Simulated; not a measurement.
Computed with an electronic-structure code, DFT PBE, scalar-relativistic, plane waves, PAW. The screen uses 420 eV, coarse Γ-centred meshes (up to 0.6 Å⁻¹ on the start cell), Gaussian smearing of 0.15 eV, tolerances of 0.08 eV/Å and 0.8 GPa and 16 steps at most, with the symmetry of each start kept. Magnetic atoms start with parallel moments. Energies are free energies per atom, good to about 0.1 eV/atom between metallic cells, end volumes are rough, and groups of ends are read at 0.1 Å.

Two trial cells of FeBr4, not yet relaxed:

A.

```
CELL_PARAMETERS angstrom
3.26473 1.88489 4.63270
-3.26473 1.88489 4.63270
0.00000 -3.76979 4.63270
ATOMIC_POSITIONS crystal
Fe 0.00000 0.00000 0.00000
Br 0.50000 0.50000 0.00000
Br 0.00000 0.50000 0.50000
Br 0.50000 0.00000 0.50000
Br 0.50000 0.50000 0.50000
```

B.

```
CELL_PARAMETERS angstrom
4.14685 -4.35448 0.00000
4.14685 4.35448 0.00000
0.00000 0.00000 3.72374
ATOMIC_POSITIONS crystal
Fe 0.00000 0.00000 0.00000
Br 0.81060 0.18940 0.50000
Br 0.18940 0.81060 0.50000
Br 0.28520 0.28520 0.00000
Br 0.71480 0.71480 0.00000
```

Question: Does the order of the two change on relaxation?

Answer: As given, B is lower by 0.91 eV/atom. Relaxed, B is lower by 0.78 eV/atom, so the order holds. A goes from R-3m at 34.2 Å³/atom to R-3m at 30.6 Å³/atom and gains 0.15 eV/atom. B goes from Cmmm at 26.9 Å³/atom to Cmmm at 30.4 Å³/atom and gains 0.02 eV/atom. The closest pair in A goes from Br–Br at 2.99 Å to Br–Br at 2.69 Å. The closest pair in B goes from Fe–Br at 2.37 Å to Fe–Br at 2.36 Å. At the end: counting Br atoms around Fe (those within 1.25 times the shortest such distance or 1.15 times the sum of covalent radii; a plus sign parts nearer from farther groups; the shortest distance is added where it is long for a bond), A has Fe 6+6+6 from 3.6 Å and B has Fe 6.

No dispersion correction is applied, so the spacing and binding between layers, chains or molecules are poorly described (Cmmm), and this can change margins and order among such cells. No Hubbard U is applied to the 3d shell of Fe. Other magnetic orders may lie lower.

Two of the runs behind this (PBE cell relaxation; inputs of 5 atoms) took 26 s of wall time each, on one thread of Arm Neoverse V2. Launch command: `dft run input.yaml --threads 1 --pin off --max-ram 2560MiB --backend cpu --events-out ev --progress --plain --runs-dir out`. The hosts were shared with other jobs. The program was a development build.
